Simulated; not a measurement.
How an unstable TePt3 structure lowers its energy

Theory: DFT PBE, scalar-relativistic, plane waves, PAW. Settings: cutoff 420 eV, Γ-centred meshes no coarser than 0.19 Å⁻¹ for metals and 0.3 Å⁻¹ for insulators (2π included), Gaussian smearing.

The start was the Cu3Au (L1_2) type (Pm-3m, No. 221), relaxed within its symmetry. A cell of 8 atoms (2 times the primitive one) was then disturbed at random, relaxed without symmetry and relaxed once more on a fine mesh. The k mesh leaves about 4 meV/atom of noise in metals. Spin–orbit coupling is left out.

Before:

```cif
data_structure
_symmetry_space_group_name_H-M 'Pm-3m'
_symmetry_Int_Tables_number 221
_cell_length_a 4.1295
_cell_length_b 4.1295
_cell_length_c 4.1295
_cell_angle_alpha 90.000
_cell_angle_beta 90.000
_cell_angle_gamma 90.000
_cell_volume 70.42
loop_
_atom_site_label
_atom_site_type_symbol
_atom_site_symmetry_multiplicity
_atom_site_Wyckoff_symbol
_atom_site_fract_x
_atom_site_fract_y
_atom_site_fract_z
_atom_site_occupancy
Te1 Te 1 a 0.00000 0.00000 0.00000 1
Pt1 Pt 3 c 0.00000 0.50000 0.50000 1
```

After:

```cif
data_structure
_symmetry_space_group_name_H-M 'Cmmm'
_symmetry_Int_Tables_number 65
_cell_length_a 5.5002
_cell_length_b 5.6535
_cell_length_c 9.3420
_cell_angle_alpha 90.000
_cell_angle_beta 90.000
_cell_angle_gamma 90.000
_cell_volume 290.49
loop_
_atom_site_label
_atom_site_type_symbol
_atom_site_symmetry_multiplicity
_atom_site_Wyckoff_symbol
_atom_site_fract_x
_atom_site_fract_y
_atom_site_fract_z
_atom_site_occupancy
Te1 Te 4 l 0.50000 0.00000 0.26926 1
Pt1 Pt 4 k 0.00000 0.00000 0.78561 1
Pt2 Pt 4 e 0.25000 0.25000 0.00000 1
Pt3 Pt 4 j 0.50000 0.26591 0.50000 1
```

**Question.** Is this a distortion of the same structure or a reconstruction, and what lowers the energy?

**Answer.** A reconstruction, from Pm-3m (No. 221) to Cmmm (No. 65). Each Pt has on average 6.7 Pt contacts in place of 8, shorter on average (2.92 → 2.84 Å).

**Question.** What does it gain?

**Answer.** 195 meV/atom, with the volume going from 17.61 to 18.16 Å³/atom. Against the elements the energy goes from 0.18 to -0.02 eV/atom.

Cost: 4 runs of about 13 core-minutes in all, on Intel Xeon 6975P-C (Granite Rapids) (shared hosts).